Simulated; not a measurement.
Computed with an electronic-structure code, DFT PBE, scalar-relativistic, plane waves, PAW. Settings: cutoff 420 eV, Γ-centred meshes spaced at most about 0.3 Å⁻¹, and about 0.25 Å⁻¹ or finer for metals (2π included), Gaussian smearing. No spin polarisation.

All energies are static (0 K, no zero-point motion).

Two relaxed structures of Mo3N2:

A.

```yaml
crystal:
  lattice:
    - [4.03095, 0.00000, 0.00000]
    - [0.00000, 4.03095, 0.00000]
    - [0.00000, 0.00000, 4.03095]
  atoms:
    - { symbol: Mo, position: [0.50000, 0.00000, 0.00000] }
    - { symbol: Mo, position: [0.00000, 0.50000, 0.00000] }
    - { symbol: Mo, position: [0.00000, 0.00000, 0.50000] }
    - { symbol: N, position: [0.50000, 0.50000, 0.50000] }
    - { symbol: N, position: [0.00000, 0.00000, 0.00000] }
```

B.

```yaml
crystal:
  lattice:
    - [2.86478, 0.00000, 0.00000]
    - [-1.43239, 2.48097, 0.00000]
    - [0.00000, 0.00000, 7.94292]
  atoms:
    - { symbol: Mo, position: [0.00000, 0.00000, 0.00000] }
    - { symbol: Mo, position: [0.33333, 0.66667, 0.64600] }
    - { symbol: Mo, position: [0.66667, 0.33333, 0.35400] }
    - { symbol: N, position: [0.33333, 0.66667, 0.18520] }
    - { symbol: N, position: [0.66667, 0.33333, 0.81480] }
```

Problem. Which would you expect to be lower, and how large is the difference?

Solution. B is lower, by 1.01 eV/atom. A has space group Pm-3m (No. 221), 13.1 Å³/atom and no gap on its mesh; B has space group P-3m1 (No. 164), 11.3 Å³/atom and no gap. Counting N atoms around Mo (those within 1.25 times the shortest such distance or 1.15 times the sum of covalent radii; a slash parts the counts of unlike sites), A has Mo 2 and B has Mo 3/6. The denser one is the lower, and pressure would at first widen the difference. Both come from invented guesses.

Cells relaxed within their symmetry can be saddle points.
